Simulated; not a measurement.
# Hg$_{3}$S$_{2}$Cl$_{2}$: reading a single point

```xyz
14
Lattice="-4.4497 4.4497 4.4497 4.4497 -4.4497 4.4497 4.4497 4.4497 -4.4497" Properties=species:S:1:pos:R:3 pbc="T T T"
S     2.4384    2.4384    2.4384
S     2.0113    6.4610   -2.0113
S    -2.0113    2.0113    6.4610
S     6.4610   -2.0113    2.0113
Cl    0.1246    0.1246    0.1246
Cl   -0.1246    4.3251    0.1246
Cl    0.1246   -0.1246    4.3251
Cl    4.3251    0.1246   -0.1246
Hg    2.7143    0.0000    2.2249
Hg    1.7354    0.0000    6.6746
Hg    2.2249    2.7143    0.0000
Hg    6.6746    1.7354    0.0000
Hg    0.0000    2.2249    2.7143
Hg    0.0000    6.6746    1.7354
```

The numbers come from plane-wave PAW DFT: r2SCAN, no spin polarisation, 500 eV, 4×4×4 Γ-centred k points, fermi-dirac occupations (width 0.1 eV). Nothing was relaxed.

Q: Describe some of the short contacts.

A: S–Hg at 2.46 Å: least valence density 0.56 e/Å³ and ELF 0.39 there. Cl–Hg at 2.85 Å: least valence density 0.23 e/Å³ and ELF 0.13 there. These are pseudo-fields; inside the PAW spheres they differ from the all-electron ones.

Q: Metal or insulator? Give the gap.

A: The gap is 2.37 eV, indirect (the least direct gap found is 2.39 eV).

Q: What does the stress say?

A: The pressure is 0.1 GPa (compression positive), so with the atoms held at these fractions the cell is close to zero pressure.

Q: What is the formation energy?

A: -0.53 eV an atom against the elements' usual phases (free molecules for gases, crystals otherwise, with no correction for O₂ or N₂), so it is bound against them; other compounds may still compete. Relaxing would lower it.

Q: Which orbitals make up the band edges?

A: Within 0.7 eV of the edges, the states project mainly on Cl p (52 %) and S p (31 %) below the gap and on Hg s (43 %) and S p (34 %) above it.

Q: Which element gives electrons and which takes them?

A: Bader charges in e: Hg +0.69, S -0.41, Cl -0.63. In the mean Hg gives up most and Cl takes most.

Q: Where is the largest force?

A: The largest is on S2 (and as large on other atoms): 0.69 eV/Å, components (0.40, 0.40, -0.40). It makes 56° with the line to a nearest neighbour, Hg12 at 2.46 Å.

Origin: a known structure type with other elements, at an estimated volume, so it need not be a known compound. Caveats: no spin-orbit coupling, which can shift this gap by tenths of an eV.

Cost: 5.5 min on 1 thread of Intel(R) Xeon(R) Platinum 8375C CPU @ 2.90GHz (Ice Lake), on a shared host, peak memory 1.8 GiB (start from a saved density). The time holds forces, stress, Bader, DOS, bands, ELF.
